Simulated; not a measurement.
K3Nb3Si2O13: XPS core lines

Cell: a COD entry whose atoms were relaxed with PBE, the cell held; a hole's nearest image is 8.0 Å away.

```cif
data_K3Nb3Si2O13
_symmetry_space_group_name_H-M 'P-62c'
_symmetry_Int_Tables_number 190
_cell_length_a 9.0120
_cell_length_b 9.0120
_cell_length_c 8.0270
_cell_angle_alpha 90.000
_cell_angle_beta 90.000
_cell_angle_gamma 120.000
loop_
_atom_site_label
_atom_site_type_symbol
_atom_site_symmetry_multiplicity
_atom_site_Wyckoff_symbol
_atom_site_fract_x
_atom_site_fract_y
_atom_site_fract_z
K1 K 6 h 0.3812 0.9669 0.2500
Nb7 Nb 6 g 0.7618 0.0000 0.0000
Si13 Si 4 f 0.3333 0.6667 0.9536
O17 O 2 d 0.6667 0.3333 0.2500
O19 O 6 h 0.7584 0.0115 0.2500
O25 O 6 g 0.1817 0.0000 0.0000
O31 O 12 i 0.6871 0.1761 0.9795
```

One atom of each set is listed.

Level of theory: DFT, PBE, plane waves and PAW, scalar-relativistic, 420 eV cutoff, Γ-centred 3×3×3 k-points, fixed occupations.

Each value is a total-energy difference between the cell with one core hole and the ground state (ΔSCF), counted from the top of the valence band. The cell with the hole is spin-polarised, as the shell with the hole is left with one unpaired spin. The periodic images are corrected with the calculated ε∞ = 4.12, 4.12, 5.28.

Ground-state potentials at the O nuclei, against atom 19:

```csv
atom,first shell,ΔV (V)
19,"2 Nb at 2.01 Å, angle 173°; also 3 K at 3.07–3.22 Å",0.00
17,"2 Si at 1.63 Å, angle 180°; also 3 K at 3.00 Å",1.26
25,"2 Nb at 1.94 Å, angle 146°; also 2 K at 2.81 Å",0.40
31,"1 Si at 1.61 Å, 1 Nb at 2.02 Å, angle 154°; also 3 K at 2.82–3.27 Å",0.44
```

Question: The potential gives the initial-state shift. What are the full O 1s shifts against atom 19, with the screening of the hole?

Answer: atom 25: 0.66 eV (final-state part 0.26 eV); atom 31: 1.35 eV (final-state part 0.91 eV); atom 17: 2.51 eV (final-state part 1.25 eV).

The program doubts some values: the hole's higher moments are large. Shifts between sites are good to a few tenths of an eV; absolute PBE values can be off by an eV or more, and the 3d and 4f lines of heavy atoms by several eV. Multiplets, satellites and widths aren't calculated.

Cost: the run behind this (42 atoms in its input) took 5 min on 4 threads of AMD EPYC 9R45 (Zen 5). Command: `dft run input.yaml --threads 4 --pin off --max-ram 8192MiB --backend cpu --events-out ev --progress --plain --runs-dir out`. The host was shared, and the program was a development build.
